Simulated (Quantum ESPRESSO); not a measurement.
Runs of Quantum ESPRESSO 7.5 on NiO. Symmetry: Pm-3m, No. 221, cubic system. Conventional cell: a = 2.505 Å, b = 2.505 Å, c = 2.505 Å, α = 90.00°, β = 90.00°, γ = 90.00°. Around Ni (site symmetry m-3m) lie 8 O at 2.17 Å. O (site symmetry m-3m) is surrounded by 8 Ni at 2.17 Å. Measurements of this composition are mostly on another form, of space group No. 225.

| level | form of the LDA correlation | gap on the mesh (eV) | pressure (GPa) | moment (μB) |
| --- | --- | --- | --- | --- |
| revPBE+U | - | none | 42.0 | 2.00 |
| PBEsol+U | - | none | 22.1 | 2.00 |
| LDA+U | PZ81 | none | (a) | 2.00 |
| PW91+U | - | none | 36.5 | 2.00 |
| RPBE+U | - | none | 43.9 | 2.00 |

Alike in all rows: task single point; potentials or basis PseudoDojo 0.4 SR PBEsol stringent; spin collinear, ferromagnetic start; Ni d U = 6 eV; cell as given; k mesh 7 × 7 × 7; cutoff (eV) 1415; smearing gaussian 0.05 eV.

Problem. Fill in the values left out.

Solution. (a) 15.9.

Caveats: a cell with one magnetic atom can't hold antiferromagnetic order, which such compounds often take; the potentials were made for another functional, which shifts forces and pressure (some runs); the pressure on the cell as given is tens of GPa (some runs).

A gap of «none» marks a metal or a gap under the smearing width.

Runs at the PBE level aren't shown here.

Wall times with 2 atoms in the input: LDA+U single point, 16 s; RPBE+U single point, 18 s; revPBE+U single point, 20 s; PW91+U single point, 21 s; PBEsol+U single point, 35 s. They ran on 2 MPI ranks of Intel Xeon Platinum 8175M (Skylake/Cascade Lake). Launch command: `OMP_NUM_THREADS=1 mpirun -n 2 pw.x -nk 2 -in pw.in > pw.out`. The times give a sense of scale, and aren't a controlled comparison. The hosts were shared with other jobs.
